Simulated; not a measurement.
Steps from a short run of molecular dynamics on a 2×2×1 supercell (16 atoms) of CdHgSe2 (ordering on zincblende), relaxed with r2SCAN; forces from r2SCAN, 2×2×2 mesh, Fermi-Dirac smearing of 0.020 eV, a Nosé-Hoover thermostat at fixed volume, set at 100 K. Spin polarisation is off, nuclei are classical, and the run is far too short for thermal averages. The structure comes from a prototype and may be hypothetical.

Cell vectors in Å:
```
8.7224 0.0000 0.0000
0.0000 8.7224 0.0000
0.0000 0.0000 6.1407
```

**Question.** At 21 fs the positions in Å are
```
Cd   0.011  -0.002   0.004
Se   0.004   2.185   1.516
Hg   2.176   2.172   3.080
Se   2.237   0.036   4.653
Cd   0.008   4.337   0.015
Se  -0.006   6.518   1.468
Hg   2.185   6.571   3.061
Se   2.165   4.372   4.597
Cd   4.355  -0.004   0.006
Se   4.376   2.166   1.515
Hg   6.549   2.163   3.068
Se   6.541   0.011   4.637
Cd   4.354   4.344   0.012
Se   4.348   6.568   1.496
Hg   6.516   6.542   3.074
Se   6.544   4.370   4.628
```
What are the forces, and how far does the free energy (smearing included) lie above that of step 0, with the atoms on their sites?

**Answer.** 2.6 meV an atom; forces in eV/Å:
```
Cd   0.031   0.002  -0.061
Se   0.039  -0.139   0.038
Hg   0.052   0.067  -0.060
Se  -0.413  -0.180  -0.207
Cd  -0.012   0.008  -0.201
Se   0.007   0.193   0.325
Hg  -0.117   0.026   0.015
Se   0.109   0.036   0.109
Cd   0.236   0.099   0.042
Se  -0.080   0.096   0.047
Hg  -0.022   0.080   0.071
Se   0.091  -0.069  -0.056
Cd  -0.040   0.048  -0.096
Se   0.066  -0.222   0.082
Hg   0.082   0.015  -0.025
Se  -0.028  -0.063  -0.022
```

**Question.** At 24 fs the positions in Å are
```
Cd   0.013  -0.002   0.004
Se   0.004   2.185   1.516
Hg   2.175   2.171   3.081
Se   2.244   0.041   4.656
Cd   0.009   4.334   0.016
Se  -0.007   6.515   1.462
Hg   2.186   6.575   3.060
Se   2.163   4.374   4.593
Cd   4.354  -0.005   0.007
Se   4.378   2.165   1.515
Hg   6.550   2.161   3.067
Se   6.541   0.012   4.639
Cd   4.353   4.342   0.013
Se   4.346   6.571   1.493
Hg   6.512   6.542   3.074
Se   6.544   4.371   4.629
```
What are the forces, and how far does the free energy (smearing included) lie above that of step 0, with the atoms on their sites?

**Answer.** 3.3 meV an atom; forces in eV/Å:
```
Cd   0.034   0.002  -0.068
Se   0.043  -0.155   0.045
Hg   0.058   0.077  -0.067
Se  -0.463  -0.201  -0.235
Cd  -0.014   0.012  -0.225
Se   0.008   0.216   0.363
Hg  -0.131   0.027   0.016
Se   0.121   0.039   0.120
Cd   0.267   0.112   0.047
Se  -0.089   0.108   0.055
Hg  -0.024   0.090   0.079
Se   0.101  -0.077  -0.064
Cd  -0.044   0.055  -0.109
Se   0.074  -0.250   0.096
Hg   0.092   0.017  -0.028
Se  -0.032  -0.070  -0.026
```

Timing: the r2SCAN dynamics run behind this (16 atoms in its input) took 3 min of wall time on 4 threads of Intel Xeon 6975P-C (Granite Rapids), with a peak memory of 3 GiB. The command was `dft run input.yaml --threads 4 --pin off --max-ram 3686MiB --backend cpu --events-out ev --progress --plain --runs-dir out`. The host was shared, and the program was a development build.
